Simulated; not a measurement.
# CuCl: how well frozen cores do

Does the method matter for CuCl? The same cell, functional and mesh are run with LAPW, all electrons, PAW with frozen cores and all-electron PAW on datasets made for the crystal.

Computed with an electronic-structure code (DFT PBE, scalar-relativistic, unless a step's input says otherwise).

1 further run of the same task is left out (set aside as unsound or not needed).

## Step 1: The starting structure

The structure is hexagonal, space group P6_3mc (No. 186). Conventional cell: a = 3.822 Å, b = 3.822 Å, c = 6.316 Å, α = 90.00°, β = 90.00°, γ = 120.00°. Around Cu (site symmetry 3m) lie 4 Cl at 2.34 to 2.35 Å. Cl (site symmetry 3m) has 4 Cu at 2.34 to 2.35 Å as nearest neighbours.

As a file:

```cif
data_structure
_symmetry_space_group_name_H-M 'P6_3mc'
_symmetry_Int_Tables_number 186
_cell_length_a 3.8216
_cell_length_b 3.8216
_cell_length_c 6.3157
_cell_angle_alpha 90.000
_cell_angle_beta 90.000
_cell_angle_gamma 120.000
_cell_volume 79.88
loop_
_atom_site_label
_atom_site_type_symbol
_atom_site_symmetry_multiplicity
_atom_site_Wyckoff_symbol
_atom_site_fract_x
_atom_site_fract_y
_atom_site_fract_z
_atom_site_occupancy
Cu1 Cu 2 b 0.33333 0.66667 0.00309 1
Cl1 Cl 2 b 0.33333 0.66667 0.37291 1
```

The file gives the conventional cell by its symmetry; the runs use the cell typed in the input.

The cell was relaxed by PAW from a hypothetical start (wurtzite type); it needn't be the stable phase of this composition.

Atoms are numbered in the order of the input: Cu1, Cu2, Cl3, Cl4.

## Step 2: LAPW, all electrons

The input, input.yaml:

```yaml
crystal:
  lattice:
    - [3.8216181925, 0.0, 0.0]
    - [-1.9108090963, 3.3096184383, 0.0]
    - [0.0, 0.0, 6.3157166112]
  atoms:
    - { symbol: Cu, position: [0.3333333333, 0.6666666667, 0.0030905834] }
    - { symbol: Cu, position: [0.6666666667, 0.3333333333, 0.5030905834] }
    - { symbol: Cl, position: [0.3333333333, 0.6666666667, 0.3729094166] }
    - { symbol: Cl, position: [0.6666666667, 0.3333333333, 0.8729094166] }
kpoints:
  mp_grid: { grid: [13, 13, 7] }
  band_path:
    path:
      - [0.0, 0.0, 0.0]
      - [0.5, 0.0, 0.0]
      - [0.3333333333, 0.3333333333, 0.0]
      - [0.0, 0.0, 0.0]
      - [0.0, 0.0, 0.5]
      - [0.5, 0.0, 0.5]
      - [0.3333333333, 0.3333333333, 0.5]
      - [0.0, 0.0, 0.5]
      - [0.5, 0.0, 0.5]
    npoints: 8
scf:
  occupations: { method: fermi_dirac, width: 0.03 }
hamiltonian:
  xc: pbe
  pseudopotentials: { kind: all_electron, lapw: { basis_error: 0.001 } }
output:
  forces: true
  stress: true
  eigenvalues: true
  populations: true
  dos: { projected: true, de: 0.2, e_range: [-14, 8] }
```

Standard output:

```text
Cu: projections on atomic orbitals take those of the free atom 1s2 2s2 2p6 3s2 3p6 3d10 4s1, of charge +0.00 (hamiltonian.pseudopotentials.projection_atoms)
Cl: projections on atomic orbitals take those of the free atom 1s2 2s2 2p6 3s2 3p5, of charge +0.00 (hamiltonian.pseudopotentials.projection_atoms)
LAPW: plane waves up to 8.683 Å⁻¹, error target 1.0e-3 eV per atom; small_component_spin mean_spin; Cl in spheres of 1.044 Å, 15 of its electrons in bands, Dirac shells []; Cu in spheres of 1.292 Å, 19 of its electrons in bands, Dirac shells []
Engine: dft
Pseudopotentials: kind: all_electron
Pseudopotential: Cu, LAPW, valence charge 19, Koelling and Harmon's equation, gaussian nucleus
Pseudopotential: Cl, LAPW, valence charge 15, Koelling and Harmon's equation, gaussian nucleus
Functional definition: PBE
  parameter kappa = 0.804
  parameter beta = 0.06672455060314922
  exchange = pbe_x(kappa = kappa, mu = beta*pi^2/3)
  correlation = pbe_c(beta = beta)
Crystal: 4 atoms, lattice volume = 79.882 Å³
Basis set: ecut = 287.2634071963556 eV, 881 PW (Γ), exchange–correlation at level 2
Bands: 41, of which v1, the nominal top of the filled ones, is band 34 counted from 1 (33 counted from 0)
Symmetry: 12 space group operations
Space group: P63mc (ITA 186), of the structure as read, at distance tolerance 4.3e-5 Å
k-points: 84 of 1183 (time reversal used)
Non-local potential: Cu, projectors of the file, none
Non-local potential: Cl, projectors of the file, none
Initial density: superposition of atomic densities (chi_scale 0.1, normalization cell, long waves kept (reshape's long-wave potential 0.00 eV rms))
Initial wavefunctions: plane waves of lowest kinetic energy (no species holds an atomic orbital)
Functional: x = pbe(κ = 0.804, μ = 0.2195149727645171), c = pbe(β = 0.06672455060314922)
iter 1 solved again at ethr=9.89e-4 eV; its pass at ethr=1.00e-1 eV (dr2=6.73e-1 eV) is discarded
SCF iter   1: F=—  HF=-115186.584816 eV  |F-HF|=—  |Δ(HF+E_count)|=         —  Δρ=2.40e-2  dr2=6.75e-1  ethr=9.89e-4  ⟨swp⟩=2.0  Hψ=23475  notcnv=0
preconditioner: auto → Resta (q_TF=auto, 2.656 Å⁻¹)  ε∞=7.7  [insulator: Δε(μ)=0.176 eV  Ē_g=9.636 eV  σ=0.030 eV  W_gap=0.88  n_scr=22 (ndim 8)  ℏωp=24.9 eV  f_vac=0.178  D(μ)=0.08/eV (n_scr^D=0)  ε∞_Penn≈7.7]
SCF iter   2: F=—  HF=-115186.707614 eV  |F-HF|=—  |Δ(HF+E_count)|=   1.23e-1  Δρ=1.09e-2  dr2=1.32e-1  ethr=9.89e-4  ⟨swp⟩=3.0  Hψ=11795  notcnv=0
SCF iter   3: F=—  HF=-115186.176054 eV  |F-HF|=—  |Δ(HF+E_count)|=   5.32e-1  Δρ=9.80e-3  dr2=1.12e-1  ethr=1.95e-4  ⟨swp⟩=3.0  Hψ=11362  notcnv=0
SCF iter   4: F=—  HF=-115186.155313 eV  |F-HF|=—  |Δ(HF+E_count)|=         —  Δρ=3.90e-3  dr2=1.87e-2  ethr=1.65e-4  ⟨swp⟩=2.0  Hψ=10500  notcnv=0
the basis was enlarged: its passes take 426.8 KiB over the memory plan, 1 of 1 planned eigensolver slots
iter 5 solved again at ethr=2.41e-6 eV; its pass at ethr=2.75e-5 eV (dr2=1.64e-3 eV) is discarded
SCF iter   5: F=—  HF=-115186.159585 eV  |F-HF|=—  |Δ(HF+E_count)|=   4.27e-3  Δρ=1.23e-3  dr2=1.64e-3  ethr=2.41e-6  ⟨swp⟩=2.0  Hψ=17557  notcnv=0
SCF iter   6: F=—  HF=-115186.158886 eV  |F-HF|=—  |Δ(HF+E_count)|=   6.99e-4  Δρ=4.23e-4  dr2=2.36e-4  ethr=2.41e-6  ⟨swp⟩=2.6  Hψ=10019  notcnv=0
SCF iter   7: F=—  HF=-115186.159214 eV  |F-HF|=—  |Δ(HF+E_count)|=   3.28e-4  Δρ=1.09e-4  dr2=1.28e-5  ethr=3.47e-7  ⟨swp⟩=3.0  Hψ=11151  notcnv=0
SCF iter   8: F=—  HF=-115186.159239 eV  |F-HF|=—  |Δ(HF+E_count)|=   2.53e-5  Δρ=2.89e-5  dr2=8.94e-7  ethr=1.88e-8  ⟨swp⟩=3.0  Hψ=11267  notcnv=0
SCF iter   9: F=—  HF=-115186.159240 eV  |F-HF|=—  |Δ(HF+E_count)|=   1.02e-6  Δρ=1.10e-5  dr2=1.72e-7  ethr=1.31e-9  ⟨swp⟩=3.0  Hψ=10903  notcnv=0
SCF iter  10: F=-115186.159241 eV  HF=-115186.159241 eV  |F-HF|=4.80e-9  |Δ(HF+E_count)|=   8.41e-8  Δρ=3.26e-6  dr2=1.31e-8  ethr=2.53e-10  ⟨swp⟩=3.0  Hψ=10773  notcnv=0
SCF 1 converged in 10 iterations: F = -115186.159241 eV  dr2 = 1.31e-8
NSCF: frozen V_eff on 65 k-points
SCF converged after 10 iterations
Free energy (F): -115186.159241 eV
Harris-Foulkes:  -115186.159241 eV  (|F-HF|=4.80e-9)
Internal energy: -115186.159240 eV  (E = F + TS)
E sigma→0 (E₀):  -115186.159240 eV
Entropy (-TS):   -0.000000 eV (-0.000 meV/atom)
Fermi energy:    7.911337 eV
--- Per-component energies (eV) ---
  E_band       = -4132.440570
  E_kinetic    = 116862.771853
  E_xc         = -5218.136255
  E_electrostatic = -226830.794838  (all electrons and nuclei)
  E_smearing   = -0.000000  (= −TS)
  E_closure    = 0.000000  (closes the sum)
  E_atoms      = -115173.518009  (free atoms, spherical and without spin; not in F)
  Σ components = -115186.159241   (vs F -115186.159241, Δ=0.00e0)
  Basis errors (estimates in eV, not in F): energy 4.5e-4 per atom: plane waves 4.1e-4 (2.5e-4 summed), levels above the bands 2.7e-101, relativity 1.2e-7, radial functions 4.2e-5, core shells 2.8e-11; eigenvalues (radial functions only) 1.0e-6; not estimated: angular momenta, meshes, grids; target (lapw.basis_error) 1.0e-3; muffin-tin radii Cl 1.044 Å, Cu 1.292 Å
--- Forces (eV/Å), atoms counted from 1 ---
  atom   1  Cu     0.00000000    -0.00000000     0.00360110
  atom   2  Cu    -0.00000000     0.00000000     0.00360110
  atom   3  Cl     0.00000000    -0.00000000    -0.00359880
  atom   4  Cl    -0.00000000     0.00000000    -0.00359880
  max |Σ_I F_I| component: 4.61e-6 eV/Å
--- Stress (GPa, compression-positive) ---
        0.000302      -0.000000       0.000000
       -0.000000       0.000302       0.000000
        0.000000       0.000000       0.012856
  P = ⅓ Tr σ = 0.0045 GPa (0.045 kbar)
--- Band table (eV; the first three rows and the last of 84) ---
  k-point 0: bands = ["-240.0423", "-240.0423", "-178.9670", "-178.9670", "-178.9612", "-178.9612", "-178.9612", "-178.9612", "-103.4481", "-103.4480", "-60.8796", "-60.8792", "-60.8764", "-60.8764", "-60.8763", "-60.8763", "-9.4096", "-8.9764", "0.9553", "2.6424", "2.7395", "2.7395", "2.7412", "2.7412", "6.0393", "6.0393", "6.2278", "6.2287", "6.2287", "7.0265", "7.0265", "7.5383", "7.5970", "7.5970", "8.1540", "10.3971", "14.2875", "14.2875", "14.3137", "14.4103", "15.3199"]
  k-point 1: bands = ["-240.0423", "-240.0423", "-178.9670", "-178.9670", "-178.9612", "-178.9612", "-178.9612", "-178.9612", "-103.4481", "-103.4480", "-60.8796", "-60.8792", "-60.8764", "-60.8764", "-60.8764", "-60.8764", "-9.3896", "-8.9994", "1.0232", "2.5331", "2.7388", "2.7388", "2.7403", "2.7403", "6.0515", "6.0515", "6.2238", "6.2238", "6.2812", "7.0495", "7.0495", "7.3747", "7.5649", "7.5649", "8.4440", "10.3777", "14.1373", "14.2329", "14.3023", "14.3023", "15.2166"]
  k-point 2: bands = ["-240.0423", "-240.0423", "-178.9670", "-178.9670", "-178.9612", "-178.9612", "-178.9612", "-178.9612", "-103.4481", "-103.4481", "-60.8795", "-60.8793", "-60.8764", "-60.8764", "-60.8764", "-60.8764", "-9.3327", "-9.0629", "1.2190", "2.2489", "2.7372", "2.7372", "2.7382", "2.7382", "6.0847", "6.0847", "6.2064", "6.2064", "6.4298", "7.1179", "7.1179", "7.1280", "7.4766", "7.4766", "9.0048", "10.2903", "13.7682", "13.8379", "14.3625", "14.3625", "14.9740"]
  k-point 83: bands = ["-240.0423", "-240.0423", "-178.9670", "-178.9670", "-178.9612", "-178.9612", "-178.9612", "-178.9612", "-103.4480", "-103.4480", "-60.8794", "-60.8794", "-60.8767", "-60.8767", "-60.8766", "-60.8766", "-8.8665", "-8.8570", "1.2984", "1.3075", "1.9551", "2.0354", "2.7113", "2.7367", "5.9887", "6.0284", "6.1938", "6.1969", "6.4183", "6.4223", "6.4990", "6.5473", "6.8096", "6.8325", "11.8773", "11.9632", "13.0047", "13.3931", "13.7419", "13.8548", "16.5920"]
--- Löwdin populations: 4 sites ---
  site symbol       q [e]
     0     Cu     28.4058
     1     Cu     28.4058
     2     Cl     17.4418
     3     Cl     17.4418
  spilling = 0.003313 (of n_electrons = 92.000000)
```

Wall time 3 min (1 thread, shared host).

Read from it: pressure 0.00 GPa; gap 0.56 eV, direct at Γ; largest force 0.004 eV/Å.

Levels at the path's labelled points, in eV from the valence-band top:

```csv
point,band 31,band 32,band 33,band 34,band 35,band 36,band 37
Γ,-0.57,-0.06,0.00,0.00,0.56,2.80,6.69
M,-1.12,-1.08,-0.61,-0.51,3.36,4.01,4.71
K,-1.03,-0.91,-0.83,-0.83,4.39,4.71,4.71
Γ,-0.57,-0.06,0.00,0.00,0.56,2.80,6.69
A,-0.31,-0.31,-0.31,-0.31,2.25,2.25,5.86
L,-0.86,-0.86,-0.81,-0.81,3.30,3.30,5.33
H,-1.10,-1.10,-0.78,-0.78,4.35,4.35,5.60
A,-0.31,-0.31,-0.31,-0.31,2.25,2.25,5.86
L,-0.86,-0.86,-0.81,-0.81,3.30,3.30,5.33
```

States per cell, counted by energy window (eV from the valence-band top, on a grid of 0.20 eV):

```csv
from,to,total,Cu 3d,Cl 3p,Cu 4s
-7,-6,3.31,0.14,2.60,0.52
-6,-5,5.36,0.64,4.54,0.11
-5,-4,3.34,0.59,2.71,0.01
-4,-3,0.00,0.00,0.00,0.00
-3,-2,0.00,0.00,0.00,0.00
-2,-1,12.61,12.19,0.20,0.04
-1,0,7.39,6.19,1.04,0.03
0,1,0.01,0.00,0.00,0.01
1,2,0.18,0.00,0.02,0.12
2,3,0.60,0.00,0.08,0.40
3,4,1.91,0.02,0.24,1.05
4,5,1.77,0.02,0.20,0.68
```

## Step 3: PAW with frozen cores

input.yaml: that of step 2 with these lines changed.

```diff
@@ -28,3 +28,3 @@
   xc: pbe
-  pseudopotentials: { kind: all_electron, lapw: { basis_error: 0.001 } }
+  pseudopotentials: { kind: paw }
 output:
@@ -33,3 +33,5 @@
   eigenvalues: true
+  efg: { contact_densities: true }
   populations: true
+  bader: true
   dos: { projected: true, de: 0.2, e_range: [-14, 8] }
```

Standard output:

```text
Engine: dft
Pseudopotentials: kind: paw
Pseudopotential: Cu, paw, valence charge 19, recommended cutoff 420 eV (normal)
Pseudopotential: Cl, paw, valence charge 7, recommended cutoff 420 eV (normal)
Functional definition: PBE
  parameter kappa = 0.804
  parameter beta = 0.06672455060314922
  exchange = pbe_x(kappa = kappa, mu = beta*pi^2/3)
  correlation = pbe_c(beta = beta)
Crystal: 4 atoms, lattice volume = 79.882 Å³
Basis set: ecut = 420 eV, 1581 PW (Γ), exchange–correlation on 54×54×90 points (8 copies of the dense FFT grid, shifted against one another)
Bands: 32, of which v1, the nominal top of the filled ones, is band 26 counted from 1 (25 counted from 0)
Symmetry: 12 space group operations
Space group: P63mc (ITA 186), of the structure as read, at distance tolerance 4.3e-5 Å
k-points: 84 of 1183 (time reversal used)
Non-local potential: Cu, projectors of the file, l = 0: 3, l = 1: 2, l = 2: 3, l = 3: 1
Non-local potential: Cl, projectors of the file, l = 0: 2, l = 1: 2, l = 2: 2
PAW form: soft (Blöchl's): semilocal exchange-correlation on the pseudo side does not see the compensation charge
PAW one-centre angular grid: Cu, 590 points (default); XC on 64 Gauss nodes
PAW one-centre angular grid: Cl, 110 points (default); XC on 64 Gauss nodes
Initial density: superposition of atomic densities (neutral atoms: chi_scale 0, normalization atom), corrected by the library's trained network
Initial wavefunctions: pseudopotential atomic-orbital guess
Functional: x = pbe(κ = 0.804, μ = 0.2195149727645171), c = pbe(β = 0.06672455060314922)
SCF iter   1: F=—  HF=-15410.856096 eV  |F-HF|=—  |Δ(HF+E_count)|=         —  Δρ=8.21e-4  dr2=3.17e-4  ethr=1.77e-3  ⟨swp⟩=6.5  Hψ=11685  notcnv=0  defer=2
preconditioner: auto → Resta (q_TF=auto, 2.540 Å⁻¹)  ε∞=7.7  [insulator: Δε(μ)=0.560 eV  Ē_g=9.615 eV  σ=0.030 eV  W_gap=1.00  n_scr=22 (ndim 8)  ℏωp=24.9 eV  f_vac=0.146  D(μ)=0.00/eV (n_scr^D=0)  ε∞_Penn≈7.7]
SCF iter   2: F=—  HF=-15410.856431 eV  |F-HF|=—  |Δ(HF+E_count)|=   3.35e-4  Δρ=6.20e-4  dr2=1.87e-4  ethr=6.11e-7  ⟨swp⟩=3.0  Hψ=6341  notcnv=0  defer=26
SCF iter   3: F=—  HF=-15410.856401 eV  |F-HF|=—  |Δ(HF+E_count)|=   3.01e-5  Δρ=3.22e-4  dr2=6.26e-5  ethr=3.59e-7  ⟨swp⟩=3.0  Hψ=4677  notcnv=0  defer=26
SCF iter   4: F=—  HF=-15410.856420 eV  |F-HF|=—  |Δ(HF+E_count)|=   1.91e-5  Δρ=1.07e-4  dr2=1.01e-5  ethr=1.20e-7  ⟨swp⟩=2.1  Hψ=3692  notcnv=0  defer=26
SCF iter   5: F=—  HF=-15410.856426 eV  |F-HF|=—  |Δ(HF+E_count)|=   6.07e-6  Δρ=5.84e-5  dr2=2.59e-6  ethr=1.94e-8  ⟨swp⟩=2.0  Hψ=3648  notcnv=0  defer=26
SCF iter   6: F=—  HF=-15410.856428 eV  |F-HF|=—  |Δ(HF+E_count)|=   1.30e-6  Δρ=1.23e-5  dr2=1.39e-7  ethr=4.99e-9  ⟨swp⟩=2.0  Hψ=3867  notcnv=0  defer=26
SCF iter   7: F=-15410.856428 eV  HF=-15410.856428 eV  |F-HF|=1.42e-8  |Δ(HF+E_count)|=   1.72e-7  Δρ=9.03e-6  dr2=3.67e-8  ethr=1.92e-10  ⟨swp⟩=7.2  Hψ=11589  notcnv=0
SCF 1 converged in 7 iterations: F = -15410.856428 eV  dr2 = 3.67e-8
NSCF: frozen V_eff on 65 k-points
SCF converged after 7 iterations
Free energy (F): -15410.856428 eV
Harris-Foulkes:  -15410.856428 eV  (|F-HF|=1.42e-8)
Internal energy: -15410.856428 eV  (E = F + TS)
E sigma→0 (E₀):  -15410.856428 eV
Entropy (-TS):   -0.000000 eV (-0.000 meV/atom)
Fermi energy:    7.588193 eV
--- Per-component energies (eV) ---
  E_band       = -1041.509965
  E_kinetic    = 923.739200
  E_local      = -11773.883835  (includes V_loc(G=0)·N_el)
  E_nonlocal   = 873.718128
  E_hartree    = 5179.571373
  E_xc         = -387.698460
  E_vxc        = -467.713337  (∫ρ·V_xc dr)
  E_paw        = -4676.404645  (= ΣΔE_a)
  E_vpaw       = -956.533459  (= ΣTr[D̂ρ^β])
  E_aug_tail   = 0.000786  (compensation charges beyond the density's cutoff)
  E_ewald      = -5549.898973
  E_smearing   = -0.000000  (= −TS)
  E_closure    = 0.000000  (closes the sum)
  Σ components = -15410.856428   (vs F -15410.856428, Δ=0.00e0)
--- Forces (eV/Å), atoms counted from 1 ---
  atom   1  Cu     0.00000000    -0.00000000     0.00364592
  atom   2  Cu    -0.00000000     0.00000000     0.00364592
  atom   3  Cl    -0.00000000     0.00000000    -0.00363744
  atom   4  Cl     0.00000000    -0.00000000    -0.00363744
  max |Σ_I F_I| component: 1.69e-5 eV/Å
--- Stress (GPa, compression-positive) ---
       -0.034573      -0.000000       0.000000
       -0.000000      -0.034573       0.000000
        0.000000       0.000000      -0.024659
  P = ⅓ Tr σ = -0.0313 GPa (-0.313 kbar)
--- PAW observables at the nuclei: V_zz in 10²¹ V/m², potentials from the cell's mean, atoms counted from 1 ---
  atom   1  Cu V_zz =    -0.222448   η = 0.0000   by run symmetry: allowed
            electrostatic potential = -3754.158747 V   contact ρ = 147535.355555 e/Å³
  atom   2  Cu V_zz =    -0.222448   η = 0.0000   by run symmetry: allowed
            electrostatic potential = -3754.158747 V   contact ρ = 147535.355555 e/Å³
  atom   3  Cl V_zz =    +0.775603   η = 0.0000   by run symmetry: allowed
            electrostatic potential = -1774.458034 V   contact ρ = 24094.567505 e/Å³
  atom   4  Cl V_zz =    +0.775603   η = 0.0000   by run symmetry: allowed
            electrostatic potential = -1774.458034 V   contact ρ = 24094.567505 e/Å³
--- Band table (eV; the first three rows and the last of 84) ---
  k-point 0: bands = ["-103.7703", "-103.7703", "-61.2020", "-61.2015", "-61.1984", "-61.1984", "-61.1983", "-61.1983", "-9.7336", "-9.2995", "0.6317", "2.3204", "2.4170", "2.4170", "2.4192", "2.4192", "5.7155", "5.7155", "5.9036", "5.9048", "5.9048", "6.7032", "6.7032", "7.2153", "7.2741", "7.2741", "7.8306", "10.0735", "13.9615", "13.9615", "13.9881", "14.0870"]
  k-point 1: bands = ["-103.7703", "-103.7703", "-61.2019", "-61.2015", "-61.1984", "-61.1984", "-61.1983", "-61.1983", "-9.7135", "-9.3226", "0.6997", "2.2110", "2.4163", "2.4163", "2.4183", "2.4183", "5.7278", "5.7278", "5.8999", "5.8999", "5.9570", "6.7262", "6.7262", "7.0513", "7.2420", "7.2420", "8.1208", "10.0540", "13.8120", "13.9097", "13.9764", "13.9764"]
  k-point 2: bands = ["-103.7703", "-103.7703", "-61.2019", "-61.2016", "-61.1984", "-61.1984", "-61.1983", "-61.1983", "-9.6565", "-9.3862", "0.8957", "1.9266", "2.4148", "2.4148", "2.4162", "2.4162", "5.7610", "5.7610", "5.8825", "5.8825", "6.1056", "6.7946", "6.7946", "6.8043", "7.1536", "7.1536", "8.6815", "9.9666", "13.4436", "13.5147", "14.0369", "14.0369"]
  k-point 83: bands = ["-103.7703", "-103.7703", "-61.2017", "-61.2017", "-61.1986", "-61.1986", "-61.1986", "-61.1985", "-9.1894", "-9.1798", "0.9752", "0.9842", "1.6318", "1.7123", "2.3883", "2.4138", "5.6649", "5.7046", "5.8699", "5.8730", "6.0943", "6.0983", "6.1751", "6.2234", "6.4858", "6.5088", "11.5534", "11.6394", "12.6820", "13.0704", "13.4181", "13.5313"]
--- Löwdin populations: 4 sites ---
  site symbol       q [e]
     0     Cu     18.4027
     1     Cu     18.4027
     2     Cl      7.4420
     3     Cl      7.4420
  spilling = 0.005970 (of n_electrons = 52.000000)
--- Bader charges: 4 sites ---
  site symbol  charge [e]  shift [e]
     0     Cu      0.5995     0.0001
     1     Cu      0.5996     0.0001
     2     Cl     -0.5996     0.0001
     3     Cl     -0.5995     0.0001
  estimated error of the sums over rays = 3.1e-4 e
```

It took 61 s on 1 thread, shared host.

Result: pressure -0.03 GPa; gap 0.56 eV, direct at Γ; largest force 0.004 eV/Å; Vzz Cu1 -0.22 (η = 0.00), Cl3 0.78 (η = 0.00) (10²¹ V/m²).

```csv
atom,Bader charge (e),basin volume (Å³)
Cu1,+0.60,15.38
Cl3,-0.60,24.56
```

[end of part 1 of 2]
